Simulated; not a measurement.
Method: r2SCAN, no spin polarisation; PAW, plane waves to 500 eV, 3×3×4 (shifted by 0.5, 0, 0.5 steps) mesh, gaussian occupations (width 0.02 eV), atoms fixed.

Computed maps in the lattice plane spanned by a (left to right, 6.60 Å, 20 points from zero) and b (bottom to top, 6.46 Å, 20 points from zero), 61° apart, at height 0.195 along c. The fields are smooth PAW ones with compensation charges, not the true ones near nuclei.

Valence density. Digits on a logarithmic scale: 0 up to 0.03 e/Å³, each further digit a factor of 1.6, 9 from 1.3 e/Å³ up:
```
76544432100011344445
56532211112332112224
56653100134555310123
68886310135787641013
69999630136899864113
59999852025899986312
37999963114799997411
14899974102589998520
02478864100357887530
00134543100024666420
00001221000001343310
11000000000110111110
34321000002333210012
56764100014666431013
68997410014799853113
69999741014899985323
58999962003699997544
56999974101489999656
76689974100258998667
87556653100024676557
```

ELF. Ten even steps from '0' (0.00) to '9' (0.88):
```
22001331000000144101
01000000002420000000
22321000026887200001
68886200048999850002
78889720049999995002
69858960028999998201
48966983006999999700
06898985002899999820
01589885100489999830
00146653000037898620
00001221000000244200
01000000000000000000
35420000002442000000
57875100015787520002
78998610016899862002
68879850005897885001
28847973003896587100
03887985001699788201
21389985100268998213
42037764000015787203
```

Problem. The cell is Rb2HfF6. Which atoms lie within 0.2 Å of this plane, and where (fractions of a and b)?

Solution. F at (0.16, 0.67), F at (0.16, 0.15), F at (0.68, 0.15). The whole cell:
```
Hf Rb F
1.0
     3.37717    5.67352   -0.00843
    -3.23828    5.59333   -0.09113
     0.06471   -0.04498    5.06669
Hf Rb F
1 2 6
Direct
  0.99398 0.00266 0.00851
  0.33239 0.33213 0.69291
  0.66660 0.67076 0.29855
  0.16165 0.67308 0.19451
  0.16398 0.15387 0.20343
  0.67818 0.14948 0.19365
  0.84010 0.31985 0.80748
  0.31911 0.84108 0.80504
  0.83033 0.84573 0.80024
```

Origin: a known structure type with other elements, at an estimated volume, so it need not be a known compound. Caveats: atoms or cell far from equilibrium.

The run behind this (9 atoms in its input) needed 2.3 min (wall time) on one thread (processor not recorded). The program was a development build.
